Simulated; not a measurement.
A single-point run of the program (plane waves, PAW) on SnGeTe2 as one 4-atom ordering (P4/mmm) on the rocksalt lattice, with the lines that name the functional removed. The cell was relaxed beforehand with r2SCAN.

```cif
data_structure
_symmetry_space_group_name_H-M 'P 1'
_symmetry_Int_Tables_number 1
_cell_length_a 4.3714
_cell_length_b 4.3714
_cell_length_c 6.1888
_cell_angle_alpha 90.000
_cell_angle_beta 90.000
_cell_angle_gamma 90.000
_cell_volume 118.26
loop_
_atom_site_label
_atom_site_type_symbol
_atom_site_fract_x
_atom_site_fract_y
_atom_site_fract_z
_atom_site_occupancy
Ge1 Ge 0.00000 0.00000 0.00000 1
Te1 Te 0.00000 0.00000 0.50000 1
Sn1 Sn 0.50000 0.50000 0.50000 1
Te2 Te 0.50000 0.50000 0.00000 1
```

```
scf.n_extra_bands = 5 over 30 filled bands (N_el = 60.0): the run solves 35 bands
Crystal: 4 atoms, lattice volume = 118.264 Å³
Basis set: ecut = 420 eV, 2301 PW (Γ)
Symmetry: 16 space group operations
Space group: P4/mmm (ITA 123)
k-points: 18 of 64
hybrid outer 1: dexx = +1.309e-2 eV, tail = 1.78e-4 eV
hybrid outer 2: dexx = +1.788e-6 eV, tail = 5.77e-8 eV, Δε = 2.78e-3 eV
hybrid SCF converged: 2 outer / 10 inner (+7 warm-up)
Free energy (F): -24293.343696 eV
Internal energy: -24293.342214 eV  (E = F + TS)
E sigma→0 (E₀):  -24293.342955 eV
Entropy (-TS):   -0.001482 eV (-0.370 meV/atom)
Fermi energy:    9.478313 eV
--- Per-component energies (eV) ---
  E_band       = -890.568201
  E_kinetic    = 651.984615
  E_local      = -5709.709214
  E_nonlocal   = -243.519712
  E_hartree    = 3163.639107
  E_xc         = -561.666768
  E_vxc        = -295.987392
  E_exx        = -180.332405
  E_paw        = -15451.267438
  E_vpaw       = -1259.949468
  E_ewald      = -5962.002357
  E_core_change = -0.467919
  E_smearing   = -0.001482
--- Forces (eV/Å), atoms counted from 1 ---
  atom   1  Ge      0.00000      0.00000      0.00000
  atom   2  Te      0.00000      0.00000      0.00000
  atom   3  Sn      0.00000      0.00000      0.00000
  atom   4  Te      0.00000      0.00000      0.00000
--- Stress (GPa, compression-positive) ---
       -0.605257       0.000000       0.000000
        0.000000      -0.605257       0.000000
        0.000000       0.000000      -0.612296
  P = ⅓ Tr σ = -0.6076 GPa (-6.076 kbar)
--- Band table (eV; the first three rows and the last of 18) ---
  k-point 0: bands = […, 4.1740, 5.0332, 5.0332, 6.9067, 6.9067, 6.9208, 11.8627, 12.9959, 13.0245, 13.0245, …]
  k-point 1: bands = […, 4.3459, 5.2440, 5.2440, 6.5526, 6.5526, 8.2104, 10.8525, 12.0932, 13.1465, 13.1465, …]
  k-point 2: bands = […, 5.7226, 5.7226, 5.9414, 5.9414, 6.7008, 7.1308, 11.5335, 11.9446, 12.6851, 12.8838, …]
  k-point 17: bands = […, 3.6081, 3.6081, 3.9171, 3.9171, 8.0651, 8.6175, 10.0198, 10.6445, 14.7314, 14.7314, …]
```

bands.tsv, columns around the gap (it counts bands from 0):
```tsv
# k_distance	band_25	band_26	band_27	band_28	band_29	band_30	band_31	band_32	band_33
# fermi_ev = 9.478352
# [0, 0, 0] at k_distance = 0.000000
# [0, 0.5, 0] at k_distance = 0.718663
# [0.5, 0.5, 0] at k_distance = 1.437326
# [0, 0, 0.5] at k_distance = 2.573390
# [0, 0.5, 0.5] at k_distance = 3.292053
# [0.5, 0.5, 0.5] at k_distance = 4.010716
# [0, 0.5, 0.45] at k_distance = 4.731170
# [0.05, 0.5, 0.5] at k_distance = 4.819157
# levels_relative_to = fermi_ev
0.000	-4.445	-4.445	-2.572	-2.572	-2.558	2.384	3.518	3.546	3.546
0.719	-4.810	-2.490	-2.315	-1.685	-1.115	0.589	1.123	1.336	1.351
1.437	-6.595	-4.468	-4.446	-4.446	-4.401	2.398	2.398	4.879	5.291
2.573	-3.756	-3.537	-3.537	-2.778	-2.348	2.055	2.466	3.207	3.405
3.292	-2.226	-2.135	-2.074	-0.959	-0.022	0.024	0.080	0.338	0.391
4.011	-5.870	-5.561	-5.561	-1.413	-0.861	0.541	1.166	5.253	5.253
4.731	-2.285	-2.246	-2.081	-1.054	-0.036	0.038	0.187	0.207	0.368
4.819	-2.302	-2.296	-2.209	-1.235	-0.200	-0.011	0.336	0.408	0.464
```
In order the rows are Γ, X, M, Z, R, A, X–R (0.90), R–A (0.10).

Question: Which functional gave these numbers?
A. r2SCANh
B. LC-ωPBE
C. Hartree-Fock
D. HSE06

Answer: D. HSE06. The exchange loop and the term E_exx show exact exchange. The HSE06 gap is indirect, 0.01 eV (R to R–A (0.10 of the way from R)), below the direct gap of 0.05 eV at R. (With 0.02 eV of smearing so small a gap leaves both edges partly filled, and it could close between the points sampled.) Among hybrids the size of the gap and of E_exx follows the share and range of exact exchange. The stress of a hybrid is loosely converged here. Within one family of functionals the choice rests on the size of the gap and stress, not on a line of the log.

Run as `dft run input.yaml --threads 2 --pin off --max-ram 2211MiB --backend cpu --events-out ev --progress --plain --runs-dir out`.

The calculation is spin-unpolarised, and the structure need not be a phase that has been made.

Spin-orbit coupling is left out, which matters wherever the heavy atoms make up the band edges.

The meshes of the hybrids are coarse, so their gaps aren't converged to the digits shown.

Wall times with 4 atoms in the input: PBE band structure, 9 s; PBE relaxation, 29 s; r2SCAN relaxation, 45 s; HSE06 single point, 3.2 min. They ran on 2 threads (processor not recorded). The times give a sense of scale, and aren't a controlled comparison. The program was a development build.
